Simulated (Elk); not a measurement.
**Turning relativity up and down in As (fcc type)**

```xyz
1
Lattice="0.0000 2.1179 2.1179 2.1179 0.0000 2.1179 2.1179 2.1179 0.0000" Properties=species:S:1:pos:R:3 pbc="T T T"
As    0.0000    0.0000    0.0000
```

The cell is a prototype at a set volume, not relaxed; it needn't be the stable phase.

All numbers are PBE results (scalar-relativistic) from Elk 11.2.3 (with local patches), with a Γ-centred 18×18×18 k mesh, Fermi–Dirac smearing of 0.082 eV, R·Kmax = 7.5, lmax = 8, sphere radii As 2.60 bohr, no spin polarisation. Methods: all-electron APW+lo with Dirac cores.

Elk's basis wasn't converged run by run.

The speed of light is multiplied by the factor in the first column at a fixed cell: 100 is the non-relativistic limit, and factors under 1 make relativity stronger than in nature. Core levels are depths below the Fermi level (valence top where gapped). The bcc partner has the same volume and radius and a 16×16×16 mesh; energies are extrapolated to zero smearing.

| c/c0 | As 3s (eV) | As 3p splitting (eV) | E(fcc) − E(bcc) (meV/atom) | sphere electrons − Z, As |
| --- | --- | --- | --- | --- |
| 1 | 185.9 | 5.02 | 104.4 | -1.251 |
| 1.3 | 183.3 | 2.92 | 108.6 | ? |
| 2 | 181.1 | 1.22 | ? | ? |
| 100 | 179.6 | 0.00 | 115.3 | -1.274 |

(1) Give the missing entry: row "2", column "sphere electrons − Z, As".

(2) Fill in "E(fcc) − E(bcc) (meV/atom)" for the row "2".

(3) Give the missing entry: row "1.3", column "sphere electrons − Z, As".

(4) One more run gave As 3s (eV) = 182.3, As 3p splitting (eV) = 2.18, E(fcc) − E(bcc) (meV/atom) = 110.3, sphere electrons − Z, As = -1.264. By which factor was the speed of light scaled?

(5) How does the As 3p splitting scale with c?

Answers

(1) -1.268.

(2) 112.4.

(3) -1.260.

(4) 1.5. The s level of the table deepens steadily as c falls, which places it among the rows.

(5) From c/c0 = 1 to 2 it falls from 5.02 to 1.22 eV, a power of c^-2.04. First-order theory gives c^−2, which holds well here.

Time and hardware: 10 timed runs behind this took 13 to 22 s of wall time each (median 17 s), on one thread of Arm Neoverse V2. Launch command: `OMP_NUM_THREADS=1 elk`. The hosts were shared with other jobs.
